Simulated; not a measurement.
A trial cell of ZrH, before relaxation:

```cif
data_structure
_symmetry_space_group_name_H-M 'Pm-3m'
_symmetry_Int_Tables_number 221
_cell_length_a 4.2172
_cell_length_b 4.2172
_cell_length_c 4.2172
_cell_angle_alpha 90.000
_cell_angle_beta 90.000
_cell_angle_gamma 90.000
_cell_volume 75.00
loop_
_atom_site_label
_atom_site_type_symbol
_atom_site_symmetry_multiplicity
_atom_site_Wyckoff_symbol
_atom_site_fract_x
_atom_site_fract_y
_atom_site_fract_z
_atom_site_occupancy
Zr1 Zr 3 c 0.50000 0.00000 0.50000 1
H1 H 3 d 0.00000 0.50000 0.00000 1
```

Theory: DFT PBE, scalar-relativistic, plane waves, PAW. Cutoff 420 eV, Gaussian smearing, Γ-centred meshes. Cell and atoms relax first on a coarse mesh and then on a finer one. In between, the cell is made exact in the group found at 0.06 Å. In metals the finer mesh still leaves noise of several meV/atom or more. The steps can't lower the symmetry of their start. No spin polarisation.

A guess keeps its type if space group and coordination stay and the shape of the cell changes little (axis ratios within about 15 %, angles within 6°); the volume may change.

Task: Does this structure survive the relaxation?

Result: It keeps its type: symmetry leaves only the cell edge free. The symmetry stays Pm-3m (No. 221). The volume per atom grows by 11.3 %, from 12.5 to 13.9 Å³. The shortest distance goes from 2.11 Å (Zr–H) to 2.19 Å (Zr–H). Counting neighbours within 15 % of an atom's shortest distance, the start has H 4, Zr 4 and the end H 4, Zr 4.

The last run used an 8×8×8 mesh for its 6-atom cell and Gaussian smearing of 0.10 eV. The cell is a metal run without spin; a magnetic state may lie lower. A structure relaxed within its symmetry needn't be a true minimum.

Wall-clock times with 6 atoms in the input, where recorded: PBE single point, 0.5 s; PBE cell relaxation (2 runs), 2.4 to 5.3 s each. They ran on one thread of AMD EPYC 9R45 (Zen 5). Launch command: `dft run input.yaml --threads 1 --pin off --max-ram 2048MiB --backend cpu --events-out ev --progress --plain --runs-dir out`. Each time covers all that its run computed. The hosts were shared, and the program was a development build.
